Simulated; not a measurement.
## ¹⁷O NMR of the central transition in SiO2 under strain

Cell: a measured structure from the Crystallography Open Database (COD), relaxed with PBE at fixed cell and then changed (z stretched by 3 %, ions relaxed).

```
Si O
1.0
     4.91636    0.00000    0.00000
    -2.45818    4.25769    0.00000
     0.00000    0.00000    5.57065
Si O
3 6
Direct
  0.47113 0.00000 0.66667
  0.00000 0.47113 0.33333
  0.52887 0.52887 0.00000
  0.41211 0.26721 0.78700
  0.73279 0.14490 0.45367
  0.85510 0.58789 0.12033
  0.26721 0.41211 0.21300
  0.14490 0.73279 0.54633
  0.58789 0.85510 0.87967
```

Atoms are numbered from 1 in the order listed; like atoms form one site, named after its first atom.

Level of theory: DFT, PBE, plane waves and PAW, scalar-relativistic, 420 eV cutoff, Γ-centred 7×7×6 k-points, Fermi–Dirac smearing 0.02 eV.

¹⁷O has I = 5/2 and Q = -25.58 mb (Pyykkö 2018); at 18.8 T its Larmor frequency is ν₀ = 108.6 MHz. Only the quadrupole interaction is simulated: positions count from each site's isotropic chemical shift, and J coupling is left out, as are shift anisotropy and dipolar coupling, which fast spinning averages.

(1) Simulate the second-order pattern (fast magic-angle spinning, Gaussian broadening 0.1 kHz) of site O (2 Si at 1.62–1.63 Å, angle 144°).

Results:

(1) The calculation gives C_Q = -5.96 MHz and η = 0.21, so ν_Q = 0.894 MHz and the centre of gravity lies at -18.3 ppm (-1.99 kHz).

(offset (kHz), height): (-5.137, 0), (-4.922, 4), (-4.707, 7), (-4.491, 7), (-4.276, 8), (-4.061, 8), (-3.846, 8), (-3.631, 9), (-3.416, 22), (-3.200, 48), (-2.985, 73), (-2.770, 82), (-2.555, 60), (-2.340, 54), (-2.125, 52), (-1.909, 53), (-1.694, 55), (-1.479, 60), (-1.264, 71), (-1.049, 100), (-0.834, 75), (-0.618, 61), (-0.403, 19), (-0.188, 0)

At O V_zz runs parallel to the line that joins its two neighbours (within 2°).

Timing: the run behind this (9 atoms in its input) needed 16 s of wall time on 4 threads of Intel Xeon Platinum 8259CL (Skylake/Cascade Lake), with a peak memory of 0.57 GiB. Command: `dft run input.yaml --threads 4 --pin off --max-ram 8192MiB --backend cpu --events-out ev --progress --plain --runs-dir out`. The host was shared, and the program was a development build.
